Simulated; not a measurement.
NaFeO2-type RbGdSe₂

Level of theory: LDA+U, U_eff = 7.0 eV (Dudarev form) on Gd f, fully localised double counting, collinear spin, scalar-relativistic, 420 eV, PAW set soft_2 (made for PBE), 5×5×3 mesh, Gaussian smearing of 0.05 eV; plane-wave PAW code unnamed.

```xyz
8
Lattice="2.1407 1.2359 7.7714 -2.1407 1.2359 7.7714 0.0000 -4.9436 15.5428" Properties=species:S:1:pos:R:3 pbc="T T T"
Rb    0.0000    0.0000   11.6571
Gd    0.0000    0.0000    0.0000
Se    0.0000    0.0000    6.2179
Se    0.0000    0.0000   17.0963
Rb    0.0000   -2.4718   19.4285
Gd    0.0000   -2.4718    7.7714
Se    0.0000   -2.4718   13.9893
Se    0.0000   -2.4718   24.8677
```

The cell is an idealised prototype at the compound's measured volume; the real structure may be a distorted variant. The cell shown is twice the primitive one.

Cell and atoms stay fixed. Atoms count from 1 in the text and from 0 in parts of the program's output.

Two runs on this cell converged from different starts. The ends of their outputs, energies left out (λ are the eigenvalues of a shell's occupation matrix):

Run A:

```
Magnetization: 0.0000 μB (59.0000 up, 59.0000 down)
Absolute magnetization: 14.3572 μB (∫|ρ↑−ρ↓|, with the PAW one-centre terms)
Per-site moments (μB) at R_I (Å): [(0.00000, 1.40183), (7.01621, 1.20428), (-0.01266, 1.20428), (0.01266, 1.20428), (0.00000, 1.40183), (-7.01621, 1.20428), (0.01266, 1.20428), (-0.01266, 1.20428)]
Fermi energy:    7.810804 eV
--- Forces (eV/Å), atoms counted from 1 ---
  atom   1  Rb     0.00000000     0.00000000     0.00000000
  atom   2  Gd     0.00000000     0.00000000     0.00000000
  atom   3  Se     0.00000000    -0.00267162     0.18562677
  atom   4  Se     0.00000000     0.00267162    -0.18562677
  atom   5  Rb     0.00000000     0.00000000     0.00000000
  atom   6  Gd     0.00000000     0.00000000     0.00000000
  atom   7  Se     0.00000000    -0.00267162     0.18562677
  atom   8  Se     0.00000000     0.00267162    -0.18562677
--- Stress (GPa, compression-positive) ---
       -2.883482       0.000000       0.000000
        0.000000      -2.924130       0.008770
        0.000000       0.008770      -1.899298
  P = ⅓ Tr σ = -2.5690 GPa (-25.690 kbar)
--- Löwdin populations: 8 sites ---
  site symbol       q [e]    m [muB]
     0     Rb      8.2634     0.0000
     1     Gd     17.3695     7.1138
     2     Se     16.6228    -0.0173
     3     Se     16.6228     0.0173
     4     Rb      8.2634     0.0000
     5     Gd     17.3695    -7.1138
     6     Se     16.6228     0.0173
     7     Se     16.6228    -0.0173
--- Occupation matrices: 2 shells (run DFT+U table (all-electron-ortho-atomic); ε = 1.14e-4) ---
  Gd1 f_4F up     Tr n = 6.9980  λ = 1.000 1.000 1.000 1.000 1.000 1.000 1.000
  Gd1 f_4F dn     Tr n = 0.0287  λ = 0.000 0.002 0.002 0.003 0.006 0.006 0.009
  Gd5 f_4F up     Tr n = 0.0287  λ = 0.000 0.002 0.002 0.003 0.006 0.006 0.009
  Gd5 f_4F dn     Tr n = 6.9980  λ = 1.000 1.000 1.000 1.000 1.000 1.000 1.000
```

Run B:

```
Magnetization: 10.0000 μB (64.0000 up, 54.0000 down)
Absolute magnetization: 10.5780 μB (∫|ρ↑−ρ↓|, with the PAW one-centre terms)
Per-site moments (μB) at R_I (Å): [(-0.00231, 1.40183), (5.03871, 1.20428), (-0.03889, 1.20428), (-0.03889, 1.20428), (-0.00231, 1.40183), (5.03871, 1.20428), (-0.03889, 1.20428), (-0.03889, 1.20428)]
--- Magnetisation constraints (ε_frz = 1.0e-4 eV) ---
  site  kind          target   achieved (μB)  |Δ|max (μB)  g (eV/μB)  λ_eff  esc  ok  flags
  cell  total_moment  +7.0000  +10.0000       3.00e0       +0.00e0    0.000  0    —   released
Fermi energy:    7.160451 eV
--- Forces (eV/Å), atoms counted from 1 ---
  atom   1  Rb     0.00000000     0.00000000     0.00000000
  atom   2  Gd     0.00000000     0.00000000     0.00000000
  atom   3  Se     0.00000000     0.00734334     0.18801905
  atom   4  Se     0.00000000    -0.00734334    -0.18801905
  atom   5  Rb     0.00000000     0.00000000     0.00000000
  atom   6  Gd     0.00000000     0.00000000     0.00000000
  atom   7  Se     0.00000000     0.00734334     0.18801905
  atom   8  Se     0.00000000    -0.00734334    -0.18801905
--- Stress (GPa, compression-positive) ---
       -3.139813       0.000000       0.000000
        0.000000      -2.848520      -0.020066
        0.000000      -0.020106      -1.868578
  P = ⅓ Tr σ = -2.6190 GPa (-26.190 kbar)
--- Löwdin populations: 8 sites ---
  site symbol       q [e]    m [muB]
     0     Rb      8.2638    -0.0018
     1     Gd     17.3844     5.1058
     2     Se     16.6161    -0.0534
     3     Se     16.6161    -0.0534
     4     Rb      8.2638    -0.0018
     5     Gd     17.3844     5.1058
     6     Se     16.6161    -0.0534
     7     Se     16.6161    -0.0534
--- Occupation matrices: 2 shells (run DFT+U table (all-electron-ortho-atomic); ε = 6.44e-3) ---
  Gd1 f_4F up     Tr n = 6.0409  λ = 0.042 1.000 1.000 1.000 1.000 1.000 1.000
  Gd1 f_4F dn     Tr n = 1.0265  λ = 0.000 0.002 0.003 0.004 0.008 0.011 0.999
  Gd5 f_4F up     Tr n = 6.0409  λ = 0.042 1.000 1.000 1.000 1.000 1.000 1.000
  Gd5 f_4F dn     Tr n = 1.0265  λ = 0.000 0.002 0.003 0.004 0.008 0.011 0.999
```

Which run lies higher in energy, by how much, and why?

Run B, by 821.8 meV/atom. Run B has a gap of 0.39 eV and a whole-number cell moment of 10 μB, as a collinear insulator must have; run A has a gap of 1.80 eV. Run B kept 8 symmetry operations, run A 4. On Gd2, N↑ − N↓ is 5.01 in size in run B against 6.97 in run A: with fewer parallel spins, run B lacks part of the exchange energy behind Hund's first rule. They differ in magnetic order (signs of the magnetic ions' moments, up to an overall flip, +− in run A, ++ in run B) and in their orbitals (elements of the occupation matrices differ by up to 0.41). A third run (ferromagnetic start, free, symmetry kept, no search) has the order of run B and the orbitals of run A (matrices equal within 0.01); it lies 0.3 meV/atom higher than run A, and run B lies 821.5 meV/atom higher than it. So of the 821.8 meV/atom the spin state and orbitals give 821.5 and the order of the moments 0.3 (within the error): the difference is almost all the shell's spin state. With J = 0 the Hubbard energy is (U/2) Σ λ(1 − λ), a penalty on fractional natural occupations. The sums Σ λ(1 − λ) over the cell's shells are 0.06 for run A and 0.14 for run B, which at U/2 = 3.50 eV give 0.21 and 0.50 eV per cell. Of the difference of 6.57 eV per cell, the Hubbard term gives 0.28 eV and all other terms 6.29 eV, so the Hubbard term itself makes little of it, though U shapes both states. The spins of the shells differ too (N↑ − N↓ by up to 2.0 an ion), so the other terms hold Hund's exchange. The other terms are taken on each state's own density, so they aren't the result of a run without U.

In the lower state the fixed cell carries a pressure of -2.6 GPa (the cell is larger than this level of theory would relax to) and forces up to 0.19 eV/Å; relaxing would change energies and could change the order of close states.

Run B started from: total moment held at first, then free, 7.00 μB per cell, moments Gd2 3.50; Gd6 3.50 μB. Run A started from: antiferromagnetic start, free, moments Gd2 7.00; Gd6 -7.00 μB, occupations held for 8 iterations. At this level the cell was started in 17 ways, of which 4 didn't converge. Run A holds the lowest state found for this cell, which doesn't make it the ground state. Spin–orbit coupling is left out. U is one value of a scan, not fitted to this compound, so the states needn't resemble the real material's. A gap on the mesh alone may shrink between mesh points.

Timing: 13 timed runs behind this (inputs of 8 atoms) took 10 s to 3.7 min of wall time each (median 18 s), on 8 threads of Arm Neoverse V2. Launch command: `dft run input.yaml --threads 8 --pin off --max-ram 12288MiB --backend cpu --events-out ev --progress --plain --runs-dir out`. The hosts were shared, so the times are rough. The program was a development build.
